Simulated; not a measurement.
# Calculated ¹⁷O NMR of the central transition for KAs4ClO6

Cell: an entry of the Crystallography Open Database (COD), its atoms then relaxed with PBE in this cell.

```yaml
crystal:
  lattice:
    - [5.25200, 0.00000, 0.00000]
    - [-2.62600, 4.54837, 0.00000]
    - [0.00000, 0.00000, 8.88000]
  atoms:
    - { symbol: K, position: [0.00000, 0.00000, 0.50000] }
    - { symbol: As, position: [0.33333, 0.66667, 0.20270] }
    - { symbol: As, position: [0.66667, 0.33333, 0.20270] }
    - { symbol: As, position: [0.33333, 0.66667, 0.79730] }
    - { symbol: As, position: [0.66667, 0.33333, 0.79730] }
    - { symbol: Cl, position: [0.00000, 0.00000, 0.00000] }
    - { symbol: O, position: [0.50000, 0.00000, 0.31551] }
    - { symbol: O, position: [0.50000, 0.50000, 0.31551] }
    - { symbol: O, position: [0.00000, 0.50000, 0.31551] }
    - { symbol: O, position: [0.00000, 0.50000, 0.68449] }
    - { symbol: O, position: [0.50000, 0.50000, 0.68449] }
    - { symbol: O, position: [0.50000, 0.00000, 0.68449] }
```

Atom numbers follow the list; atoms alike are taken as one site, whose name carries the number of the first.

Level of theory: DFT, r2SCAN, plane waves and PAW, scalar-relativistic, 500 eV cutoff, Γ-centred 5×5×3 k-points, Fermi–Dirac smearing 0.02 eV.

¹⁷O has I = 5/2 and Q = -25.58 mb (Pyykkö 2018); at 7.05 T its Larmor frequency is ν₀ = 40.7 MHz. Only the quadrupole interaction is simulated: positions count from each site's isotropic chemical shift, and J coupling is left out, as are shift anisotropy and dipolar coupling, which fast spinning averages.

Question: Give C_Q, η, the quadrupolar product P_Q = |C_Q|(1 + η²/3)^½, the second-order isotropic shift and the breadth of the pattern (fast magic-angle spinning) for each O site.

Answer: 

| site | first shell | C_Q (MHz) | η | P_Q (MHz) | δ_QIS (ppm) | breadth (kHz) |
| --- | --- | --- | --- | --- | --- | --- |
| O | 2 As at 1.82 Å, angle 113°; also 2 K at 3.10 Å | 6.05 | 0.97 | 6.94 | -175 | 15.6 |

δ_QIS = −(ν_Q²/30ν₀²)[I(I+1) − 3/4](1 + η²/3) × 10⁶ ppm with ν_Q = 3|C_Q|/[2I(2I−1)]; it falls as 1/B₀² in ppm, and the breadth as 1/B₀ in kHz.

The broadest static pattern spans 53 kHz. The table holds for spinning faster than that; slower spinning leaves sidebands.

The largest force is 0.9 eV/Å, so the atoms aren't at the calculated equilibrium and relaxing them would move these values.

The run took 30 s of wall time (30 s of CPU time) and 1 GiB at its peak, on 1 thread of Arm Neoverse V1 (aarch64; 8 cores open to the job, memory cap 2.5 GiB, no GPU), a shared host with a load of 0.4 a core.
